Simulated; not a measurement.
YbAl2, a known structure type with other elements, at an estimated volume

```yaml
crystal:
  lattice:
    - [0.00000, 3.89850, 3.89850]
    - [3.89850, 0.00000, 3.89850]
    - [3.89850, 3.89850, 0.00000]
  atoms:
    - { symbol: Al, position: [0.62500, 0.62500, 0.62500] }
    - { symbol: Al, position: [0.12500, 0.62500, 0.62500] }
    - { symbol: Al, position: [0.62500, 0.62500, 0.12500] }
    - { symbol: Al, position: [0.62500, 0.12500, 0.62500] }
    - { symbol: Yb, position: [0.00000, 0.00000, 0.00000] }
    - { symbol: Yb, position: [0.25000, 0.25000, 0.25000] }
```

The numbers come from plane-wave PAW DFT: PBE, no spin polarisation, 420 eV, 5×5×5 Γ-centred k points, cold occupations (width 0.0118 eV). Nothing was relaxed.

(1) Which element gives electrons and which takes them?

(2) Metal or insulator?

(3) What does the stress say?

(4) Is it stable against the elements?

Origin: a known structure type with other elements, at an estimated volume, so it need not be a known compound. Caveats: no spin polarisation, so a magnetic state may lie lower; f levels without a U or exact exchange are poorly placed.

Results:

(1) Bader charges in e: Yb +1.08, Al -0.54. In the mean Yb gives up most and Al takes most.

(2) It is a metal, with about 6.4 states/eV a cell as the mean within 0.25 eV of the Fermi level, mostly Yb f (52 %), Yb d (21 %) and Al p (21 %).

(3) The pressure is 2.2 GPa (compression positive), so with the atoms held at these fractions the cell would first expand.

(4) -0.41 eV an atom against the elements' usual phases (free molecules for gases, crystals otherwise, with no correction for O₂ or N₂), so it is bound against them; other compounds may still compete. Relaxing would lower it.

The run behind this (6 atoms in its input) took 34 s of wall time on one thread (processor not recorded). The program was a development build.
